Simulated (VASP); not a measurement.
Wanted: the native input for a VASP 6.6.1 run.

```
Task                   : single point
Functional             : r2SCAN
Potentials or basis    : VASP PAW PBE potentials, release 64 (Mg, Te)
Cutoff                 : 520 eV
k mesh                 : 8 × 8 × 8
Occupations            : gaussian, width 0.01 eV
Spin                   : no spin polarisation
Dipole correction      : no
Further INCAR settings : ALGO = Normal; EDIFF = 1e-06; NBANDS = 11
```

The system is MgTe.

```xyz
2
Lattice="0.0000 2.9754 2.9754 2.9513 0.0000 2.9754 2.9513 2.9754 0.0000" Properties=species:S:1:pos:R:3 pbc="T T T"
Mg    0.0000    0.0000    0.0000
Te    2.9513    2.9754    2.9754
```

The cell was built by a generator and needn't be a form met in nature.

The cell isn't the ideal one: uniaxial_x strain -0.8%.

One way to write it, as run:

POSCAR

```
MgTe
1.0
    0.0000000000      2.9754042756      2.9754042756
    2.9513035010      0.0000000000      2.9754042756
    2.9513035010      2.9754042756      0.0000000000
Mg Te
1 1
Direct
    0.0000000000      0.0000000000      0.0000000000
    0.5000000000      0.5000000000      0.5000000000
```

INCAR.step1

```
SYSTEM = MgTe
PREC = Accurate
ENCUT = 520
ISMEAR = 0
SIGMA = 0.01
LREAL = .False.
LASPH = .True.
NELM = 100
NBANDS = 11
GGA = PE
ALGO = Normal
EDIFF = 1E-4
LWAVE = .True.
LCHARG = .False.
```

INCAR.step2

```
SYSTEM = MgTe
PREC = Accurate
ENCUT = 520
EDIFF = 1E-6
ISMEAR = 0
SIGMA = 0.01
LREAL = .False.
LASPH = .True.
NELM = 100
ALGO = Normal
ISIF = 2
LWAVE = .False.
LCHARG = .True.
METAGGA = R2SCAN
LMIXTAU = .True.
LELF = .True.
LVHAR = .True.
NBANDS = 11
ISTART = 1
```

KPOINTS

```
regular mesh
0
Gamma
  8 8 8
  0 0 0
```

Potentials or basis: VASP PAW PBE potentials, release 64 (Mg, Te).

Run with:

```sh
$ cat potpaw_PBE.64/Mg/POTCAR potpaw_PBE.64/Te/POTCAR > POTCAR
$ cp INCAR.step1 INCAR
$ mpirun -np 1 vasp_std > vasp.out
$ cp INCAR.step2 INCAR
$ mpirun -np 1 vasp_std > vasp.out
```

It gave:

```yaml
Pressure: 0.2 GPa
Band_gap_on_the_k_mesh: 0.92 eV, indirect (least direct gap 2.81 eV)
```

Caveat: the PAW data sets were made with another functional, which shifts forces and pressure a little; spin-orbit coupling is left out, which moves the levels of the heavy elements.

It took 69 s on 1 thread of Intel(R) Xeon(R) Platinum 8488C (Sapphire Rapids), on a shared host, peak memory 0.21 GiB.
